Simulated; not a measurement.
**LaSi$_{2}$Rh$_{2}$: settings compared**

Input:

```yaml
crystal:
  lattice:
    - [0.0, 4.213441, 0.0]
    - [4.213441, 0.0, 0.0]
    - [2.106721, 2.106721, -4.950266]
  atoms:
    - { symbol: La, position: [0.0, 0.0, 0.0] }
    - { symbol: Si, position: [0.375, 0.375, 0.25] }
    - { symbol: Si, position: [0.625, 0.625, 0.75] }
    - { symbol: Rh, position: [0.75, 0.25, 0.5] }
    - { symbol: Rh, position: [0.25, 0.75, 0.5] }
  symmetry: { tolerance: 0.0003 }
kpoints:
  mp_grid: { grid: [5, 5, 5], shift: [0, 0, 0] }
magnetization:
  spin_polarized: false
scf:
  occupations: { method: fermi_dirac }
hamiltonian:
  pseudopotentials: { kind: paw }
  xc: r2scan
basis:
  ecutwfc: 500
output:
  forces: true
  stress: true
  eigenvalues: true
```

Run with:

```bash
dft run input.yaml --threads 1 --pin off --max-ram 2560MiB --backend cpu --events-out ev --progress --plain --runs-dir out
```

Origin of the cell: a known structure type with other elements, at an estimated volume, so it need not be a known compound.

The smearing width isn't typed, so it takes its default of 0.1 eV.

Output of this run (shortened):

```
SCF iter   1: F=—  HF=-20378.875852 eV  Δρ=1.02e-2  dr2=1.48e-1  dr2_τ=4.46e-2
SCF iter   2: F=—  HF=-20378.950393 eV  Δρ=5.99e-3  dr2=2.92e-2  dr2_τ=3.74e-3
SCF iter   3: F=—  HF=-20378.947649 eV  Δρ=2.25e-3  dr2=8.54e-3  dr2_τ=2.76e-4
SCF iter   4: F=—  HF=-20378.946507 eV  Δρ=7.26e-4  dr2=4.29e-4  dr2_τ=2.07e-5
SCF iter   5: F=—  HF=-20378.946569 eV  Δρ=2.32e-4  dr2=9.33e-5  dr2_τ=2.30e-6
SCF iter   6: F=—  HF=-20378.946580 eV  Δρ=6.59e-5  dr2=6.57e-6  dr2_τ=2.77e-7
SCF iter   7: F=—  HF=-20378.946580 eV  Δρ=2.28e-5  dr2=9.50e-7  dr2_τ=1.83e-8
SCF iter   8: F=—  HF=-20378.946580 eV  Δρ=7.32e-6  dr2=1.40e-7  dr2_τ=1.79e-9
SCF iter   9: F=-20378.946580 eV  HF=-20378.946580 eV  Δρ=3.20e-6  dr2=2.65e-8  dr2_τ=3.62e-10
SCF 1 converged in 9 iterations: F = -20378.946580 eV  dr2 = 2.65e-8
SCF converged after 9 iterations
Free energy (F): -20378.946580 eV
Harris-Foulkes:  -20378.946580 eV  (|F-HF|=1.51e-8)
Internal energy: -20378.852680 eV  (E = F + TS)
E sigma→0 (E₀):  -20378.899630 eV
Entropy (-TS):   -0.093900 eV (-18.780 meV/atom)
Fermi energy:    15.001704 eV
--- Per-component energies (eV) ---
  E_band       = -388.085425
  E_kinetic    = 1426.955803
  E_local      = -5329.576328  (includes V_loc(G=0)·N_el)
  E_nonlocal   = 851.989449
  E_hartree    = 2060.177900
  E_xc         = -672.910490
  E_vxc        = -895.201925  (∫ρ·V_xc dr)
  E_paw        = -13685.418048  (= ΣΔE_a)
  E_vpaw       = -618.189351  (= ΣTr[D̂ρ^β])
  E_aug_tail   = 0.001248  (compensation charges beyond the density's cutoff)
  E_vtau       = 55.570834  (kinetic-family band-sum trace: ∫τ·v_τ [+ j·A + Jᵃ·Aᵃ] dr)
  E_ewald      = -5029.247942
  E_core_change = -0.824272  (= ΣΔE_core)
  E_smearing   = -0.093900  (= −TS)
  Σ components = -20378.946580   (vs F -20378.946580, Δ=0.00e0)
--- Forces (eV/Å), atoms counted from 1 ---
  atom   1  La     0.000000     0.000000     0.000000
  atom   2  Si     0.000000     0.000000    -0.435390
  atom   3  Si    -0.000000    -0.000000     0.435390
  atom   4  Rh    -0.000000    -0.000000     0.000000
  atom   5  Rh     0.000000     0.000000     0.000000
  max |Σ_I F_I| component: 3.47e-18 eV/Å
--- Stress (GPa, compression-positive) ---
       -3.910597       0.000000      -0.000000
        0.000000      -3.910597      -0.000000
       -0.000000      -0.000000       3.696356
  P = ⅓ Tr σ = -1.3749 GPa (-13.749 kbar)
```

The same input was run again with these changes:

1. `accuracy` default → high
2. `crystal.symmetry` { tolerance: 0.0003 } → { detect: false }
3. `basis.ecutwfc` 500 → "14.7 Ry"
4. `hamiltonian.hubbard` default → { sites: [{ species: La, l: f, u_eff: 2.0 }], double_counting: fll }

| run | end | SCF iterations | P (GPa) | max force component (eV/Å) | moment (μB) | ΔE(σ→0) (meV/atom) |
| --- | --- | --- | --- | --- | --- | --- |
| base | converged | 9 | -1.37 | 0.435 | – | 0 |
| 1 | converged | 11 | -1.37 | 0.435 | – | 0.00 |
| 2 | converged | 9 | -1.38 | 0.435 | – | 0.00 |
| 3 | converged | 9 | 3.01 | 0.444 | – | 4439.20 |
| 4 | converged | 10 | -1.05 | 0.444 | – | – |

Energies are compared only where functional, datasets, charge and starting cell are the same.

Not properties of the system: run 3 (too coarse or loose: `basis.ecutwfc` = "14.7 Ry").

Caveats of the base run: no moments, though an odd count or open d shells may carry them; no spin-orbit coupling, though heavy elements are present; the k mesh is coarse if the cell is a metal.

Run 3: the cutoff lies below the datasets' advice.

The base run took 11 s on 1 thread of Arm Neoverse V1, on a shared host, peak memory 0.58 GiB, from the program's own first density.
